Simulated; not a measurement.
Theory: DFT PBE, scalar-relativistic, plane waves, PAW. Settings: cutoff 420 eV, Γ-centred meshes spaced at most about 0.3 Å⁻¹, and about 0.25 Å⁻¹ or finer for metals (2π included), Gaussian smearing. No spin polarisation.

All energies are static (0 K, no zero-point motion).

**Question.** Which of these relaxed structures of Al3Si2F is the lowest in energy?
1.

```
Al Si F
1.0
    -2.12079    2.12079    6.03409
     2.12079   -2.12079    6.03409
     2.12079    2.12079   -6.03409
Al Si F
3 2 1
Direct
  0.75000 0.25000 0.50000
  0.47574 0.97574 0.50000
  0.02425 0.52426 0.50000
  0.63624 0.63624 0.00000
  0.36376 0.36376 0.00000
  0.00000 0.00000 0.00000
```

2.

```
Al Si F
1.0
     6.65097   -2.98060    0.00000
     6.65097    2.98060    0.00000
     0.00000    0.00000    5.63928
Al Si F
6 4 2
Direct
  0.73198 0.73198 0.50000
  0.26802 0.26802 0.50000
  0.00000 0.00000 0.00000
  0.73198 0.73198 0.00000
  0.26802 0.26802 0.00000
  0.00000 0.00000 0.50000
  0.92674 0.35364 0.75000
  0.35364 0.92674 0.25000
  0.64636 0.07326 0.75000
  0.07326 0.64636 0.25000
  0.20986 0.79014 0.75000
  0.79014 0.20986 0.25000
```

3.

```
Al Si F
1.0
    -1.43634    2.52743    6.56054
     1.43634   -2.52743    6.56054
     1.43634    2.52743   -6.56054
Al Si F
3 2 1
Cartesian
  0.0000 2.5274 4.4397
  1.4363 0.0000 2.1208
  0.0000 2.5274 0.0000
  0.0000 0.0000 8.6854
  0.0000 0.0000 4.4356
  0.0000 0.0000 0.0000
```

4.

```
Al Si F
1.0
     2.83925    0.00000    0.00000
     0.00000    3.83809    0.00000
     0.00000    0.00000    9.30240
Al Si F
3 2 1
Cartesian
  1.4196 0.0000 9.1241
  1.4196 0.0000 2.4570
  1.4196 1.9190 5.8021
  0.0000 1.9190 8.0318
  0.0000 0.0000 4.6949
  1.4196 1.9190 2.4486
```

**Answer.** 2. The next of these, cell 4, lies 37 meV/atom higher. Forms: cell 2 Cmcm; cell 4 Pmm2; cell 1 I-4m2; cell 3 Immm. Counting Al or Si atoms around F (for each partner element, those within 1.25 times its shortest distance or 1.15 times the sum of covalent radii, where it is the nearest in units of that sum or under 1.3; the shortest distance is added where it is long for a bond): cell 2 has F 2; cell 4 has F 2; cell 1 has F 4 from 2.1 Å; cell 3 has F 6 from 2.5 Å. All come from invented guesses. The lowest form computed isn't among them: it has space group C2/c (No. 15), 18.9 Å³/atom and lies 4 meV/atom below the best shown.

Cells relaxed within their symmetry can be saddle points. Some structure types and database cells were kept out of the candidates from the start, so a known form may be missing.
